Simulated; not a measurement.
# ZrB: convergence with k mesh

The system is ZrB.

```
CELL_PARAMETERS angstrom
3.30629 0.00000 0.00000
0.00000 3.35484 0.00000
0.00000 0.00000 2.94334
ATOMIC_POSITIONS crystal
Zr 0.00000 0.50000 0.14302
B 0.50000 0.00000 0.76847
```

The cell was built by a generator and needn't be a form met in nature.

- Program: an electronic-structure code
- Task: convergence study
- Functional: PBE
- Potentials or basis: built-in PAW
- Cutoff: 420 eV (not typed: the program's choice for these potentials)
- k mesh: 3 × 3 × 3
- Occupations: fermi-dirac, width 0.1 eV
- Spin: spin-orbit coupling, no magnetisation

These are the settings of the first run; the series varies k mesh, with any setting tied to it.

Hardware: 2 threads of Arm Neoverse V2, with other jobs on the host.

Q: The values tried are 3 × 3 × 3, 3 × 3 × 4, 4 × 4 × 4, 5 × 5 × 5, 6 × 6 × 7, 7 × 7 × 8, 9 × 9 × 10, 11 × 11 × 12, 13 × 13 × 15, loosest first. From which on does the pressure stay within 0.1 GPa of the tightest run that finished?

A: From 6 × 6 × 7 on.

| k mesh | energy less the tightest run, at zero smearing (meV/atom) | pressure (GPa) | largest force (eV/Å) | SCF cycles | CPU time (s) | peak memory (GiB) |
| --- | --- | --- | --- | --- | --- | --- |
| 3 × 3 × 3 | -34.05 | -16.91 | 0.308 | 8 | 1.6 | 0.34 |
| 3 × 3 × 4 | 32.41 | -15.88 | 0.148 | 7 | 2 | 0.34 |
| 4 × 4 × 4 | -2.79 | -16.51 | 0.183 | 7 | 4 | 0.39 |
| 5 × 5 × 5 | -2.27 | -16.23 | 0.239 | 7 | 3.9 | 0.39 |
| 6 × 6 × 7 | -1.63 | -15.98 | 0.186 | 7 | 8.4 | 0.44 |
| 7 × 7 × 8 | -0.60 | -16.00 | 0.192 | 7 | 10 | 0.45 |
| 9 × 9 × 10 | -2.38 | -16.09 | 0.175 | 7 | 20 | 0.54 |
| 11 × 11 × 12 | 1.42 | -16.05 | 0.187 | 7 | 32 | 0.67 |
| 13 × 13 × 15 | 0.00 | -16.01 | 0.189 | 7 | 52 | 0.85 |

Against the tightest run, the largest force stays within 0.005 eV/Å from 11 × 11 × 12 on. Not settled before the last step: the energy (to 1 meV/atom). Meshes of other sizes hit other points, so gaps and Fermi surfaces needn't settle smoothly. The tightest run that finished is the yardstick and may itself not be fully converged.

Caveat, for the tightest run too: so large a pressure means that the cell lies far from this level's equilibrium, or that cutoff or potentials fall short.
